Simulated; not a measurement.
Notes on TlBC$_{2}$

```
B Tl C
1.0
    -3.53033    0.00000    0.00000
     0.00000   -2.24321    3.00728
     0.00000    2.24321    3.00728
B Tl C
1 1 2
Direct
  0.50000 0.61200 0.61200
  0.00000 0.00000 0.00000
  0.50000 0.14900 0.45500
  0.50000 0.45500 0.14900
```

Level: r2SCAN, no spin polarisation; 500 eV; 10×9×9 Γ-centred mesh; fermi-dirac occupations (width 0.1 eV); the program, fixed geometry.

Task: Which atom feels the largest force, and which way?

Result: The largest is on C3 (and as large on other atoms): 0.90 eV/Å, components (0.00, 0.75, 0.50). It makes 147° with the line to a nearest neighbour, C4 at 1.37 Å, pointing away from it.

Task: What is the formation energy?

Result: 1.77 eV an atom against the elements' usual phases (free molecules for gases, crystals otherwise, with no correction for O₂ or N₂), so at this geometry it isn't bound against them. Relaxing would lower it.

Task: Is there a gap?

Result: It is a metal, with about 0.82 states/eV a cell as the mean within 0.25 eV of the Fermi level, mostly C p (36 %), B p (27 %) and Tl s (12 %).

Task: Which element gives electrons and which takes them?

Result: Bader charges in e: Tl +0.71, B +0.69, C -0.70. In the mean Tl gives up most and C takes most.

Origin: a known structure type with other elements, at an estimated volume, so it need not be a known compound.

Time and hardware: the run behind this (4 atoms in its input) took 59 s of wall time on one thread (processor not recorded). The program was a development build.
